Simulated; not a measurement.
## An input for CsMnCl₃

System: CsMnCl₃, a thin unrelaxed slab with vacuum; the cell holds 15 atoms.

The calculation used DFT, PBE, PAW, plane waves, scalar-relativistic in a development build ahead of 0.2.0.

```yaml
crystal:
  lattice:
    - [7.303707, 0.0, 0.0]
    - [-3.622637, 9.312567, 0.0]
    - [0.0, 0.0, 17.280826]
  atoms:
    - { symbol: Cs, position: [0.46244, 0.636547, 0.180084] }
    - { symbol: Cs, position: [0.809614, 0.333762, 0.006811] }
    - { symbol: Cl, position: [0.639043, 0.540568, 0.354038] }
    - { symbol: Cl, position: [0.122192, 0.515193, 0.345166] }
    - { symbol: Cl, position: [0.93671, 0.605445, 0.173018] }
    - { symbol: Cl, position: [0.011798, 0.258419, 0.194503] }
    - { symbol: Cl, position: [0.325108, 0.312965, 0.005193] }
    - { symbol: Cl, position: [0.51929, 0.252559, 0.202139] }
    - { symbol: Cs, position: [0.093011, 0.958153, 0.088142] }
    - { symbol: Mn, position: [0.595814, 0.023194, 0.227139] }
    - { symbol: Mn, position: [0.018969, 0.753376, 0.314949] }
    - { symbol: Mn, position: [0.787443, 0.390762, 0.285605] }
    - { symbol: Cl, position: [0.878104, 0.908428, 0.284007] }
    - { symbol: Cl, position: [0.613206, 0.954468, 0.120556] }
    - { symbol: Cl, position: [0.311517, 0.861871, 0.282236] }
hamiltonian:
  xc: pbe
  pseudopotentials: { kind: paw }
basis:
  ecutwfc: 420
kpoints:
  mp_grid: { grid: [3, 2, 1] }
scf:
  occupations: { method: fixed }
  lower_state_search: "off"
  max_iter: 60
output:
  forces: true
  stress: false
```

Launched as:
```sh
dft run input.yaml --threads 2 --pin off --max-ram 5120MiB --backend cpu --events-out ev --progress --plain --runs-dir out
```

Machine: 2 threads of Arm Neoverse V1, on a shared host.

Does the program run this input?

No, it refuses it: inconsistent input (scf.occupations.method, magnetization): a σ = 0 step fill (method: fixed, or a smearing width below the step floor) cannot realise an odd electron count (135) without a locked total moment — the per-k integer fill puts the same N_el/2 bands in each spin channel; set magnetization.spin_polarized: true with magnetization.spin_locking.lock_magnetization: hard and an odd magnetization.initial_magnetization (the unpaired electron then fills one channel), or use a smearing method with a finite width, such as fermi_dirac

What has to change?

The setting at fault is “fixed occupations”: with Gaussian smearing of 0.03 eV and the automatic number of bands the same cell converges in 25 iterations, without spin polarisation. Changes that cure it: Fermi–Dirac smearing of 0.1 eV (20 iterations, free energy shifted by -35.2 meV/atom, zero-width estimate shifted by -4.1 meV/atom, forces change by up to 0.308 eV/Å).
